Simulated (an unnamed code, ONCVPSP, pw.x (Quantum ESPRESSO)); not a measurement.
**pw.x on bcc O: one setting changed**

Potential: optimised norm-conserving Vanderbilt (ONCV), ONCVPSP 4.0.1.1 (patched build), PBE; core [He], reference 2s2 2p1; waves: 2s: rc 0.70 bohr, ncon 4, nbas 7, qcut 10.5 1/bohr, 2 projectors, debl 1.5 Ha; 2p: rc 1.55 bohr, ncon 4, nbas 9, qcut 11 1/bohr, 1 projector; d scattering state at 0.26 Ha: rc 1.40 bohr, ncon 3, nbas 7, qcut 8 1/bohr, 2 projectors, debl 0.8 Ha; local part: polynomial inside 0.50 bohr (lpopt 5, dvloc0 6 Ha); core correction: Teter function, fcfact 1.75, rcfact 1.35. In the s channel the program set the typed energies aside and used -2.921, 0.250 Ha.

The reference run (k-mesh 18³, cutoffs 135/540 Ry, Fermi–Dirac 0.01 Ry, mixing_beta 0.4, conv_thr 1e-9, no spin) gives -0.09 GPa at 7.756 Å³/atom, where all-electron LAPW gives 1.16 GPa. This run, with its own iteration cap, changes electron_maxstep to 6, a wrong or extreme entry chosen on purpose.

```
&control
  calculation='scf', prefix='x', pseudo_dir='./', outdir='./tmp', tstress=.true., disk_io='none'
/
&system
  ibrav=0, nat=1, ntyp=1, ecutwfc=135, ecutrho=540, nbnd=10,
  occupations='smearing', smearing='fd', degauss=0.01
/
&electrons
  conv_thr=1e-09, mixing_beta=0.4, electron_maxstep=6
/
ATOMIC_SPECIES
O 1.0 O.UPF
CELL_PARAMETERS angstrom
  -1.24697937 1.24697937 1.24697937
  1.24697937 -1.24697937 1.24697937
  1.24697937 1.24697937 -1.24697937
ATOMIC_POSITIONS crystal
O 0.0000 0.0000 0.0000
K_POINTS automatic
18 18 18 0 0 0
```

```bash
pw.x < O.scf.in > O.scf.out
```

**Question.** How does the run end?

**Answer.** It does not reach self-consistency within its iteration cap.

```
Message from routine setup:
     using ibrav=0 with symmetry is DISCOURAGED, use correct ibrav instead
     lattice parameter (alat)  =       4.0815  a.u.
     unit-cell volume          =      52.3401 (a.u.)^3
     number of electrons       =         6.00
     number of Kohn-Sham states=           10
     kinetic-energy cutoff     =     135.0000  Ry
     charge density cutoff     =     540.0000  Ry
     scf convergence threshold =      1.0E-09
     Exchange-correlation= PBE
     number of k points=   195  Fermi-Dirac smearing, width (Ry)=  0.0100
     iteration #  1     ecut=   135.00 Ry     beta= 0.40
     total energy              =     -31.94738131 Ry
     estimated scf accuracy    <       1.84338150 Ry
     iteration #  2     ecut=   135.00 Ry     beta= 0.40
     total energy              =     -31.97232343 Ry
     estimated scf accuracy    <       0.19923892 Ry
     iteration #  3     ecut=   135.00 Ry     beta= 0.40
     total energy              =     -32.00904312 Ry
     estimated scf accuracy    <       0.00012840 Ry
     iteration #  4     ecut=   135.00 Ry     beta= 0.40
     total energy              =     -32.00926384 Ry
     estimated scf accuracy    <       0.00006771 Ry
     iteration #  5     ecut=   135.00 Ry     beta= 0.40
     total energy              =     -32.00927566 Ry
     estimated scf accuracy    <       0.00000612 Ry
     iteration #  6     ecut=   135.00 Ry     beta= 0.40
     total energy              =     -32.00927591 Ry
     estimated scf accuracy    <       0.00000030 Ry
     convergence NOT achieved after   6 iterations: stopping
     Message from routine punch:
     Nothing written, as per user request (disk_io='none')
```

The run took about 15 s on one core of a shared host (Neoverse-V2, 96 threads, 371 GiB, load 42).

The version of Quantum ESPRESSO was 7.5.
